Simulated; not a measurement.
## Equation of state of caesium, bcc

Computed with an electronic-structure code, DFT, BLYP, plane waves (420 eV) with PAW, scalar-relativistic. The PAW files were generated under PBE, with cores re-solved for the functional.

The cell is scaled uniformly from the relaxed one, with fractional coordinates and shape fixed. Energies are extrapolated to zero smearing, pressures are those at the given smearing. Magnetic state: spin not included.

```json
{"V (Å³/atom)": "109.366", "E − E₀ (meV/atom)": "11.1", "P (GPa)": "0.26"}
{"V (Å³/atom)": "114.337", "E − E₀ (meV/atom)": "4.6", "P (GPa)": "0.16"}
{"V (Å³/atom)": "119.308", "E − E₀ (meV/atom)": "1.1", "P (GPa)": "0.07"}
{"V (Å³/atom)": "124.279", "E − E₀ (meV/atom)": "0.0", "P (GPa)": "0.00"}
{"V (Å³/atom)": "129.250", "E − E₀ (meV/atom)": "0.9", "P (GPa)": "-0.05"}
{"V (Å³/atom)": "134.222", "E − E₀ (meV/atom)": "3.5", "P (GPa)": "-0.10"}
{"V (Å³/atom)": "139.193", "E − E₀ (meV/atom)": "7.5", "P (GPa)": "-0.14"}
```

**Question.** Fit a third-order Birch-Murnaghan equation.

**Answer.** V₀ = 124.30 Å³/atom, B₀ = 1.6 GPa, B₀′ = 3.9.

Run times: 7 timed runs behind this (BLYP equation of state) took 5.1 to 7.2 s of wall time each (median 5.9 s), on one thread (processor not recorded). The program was a development build.
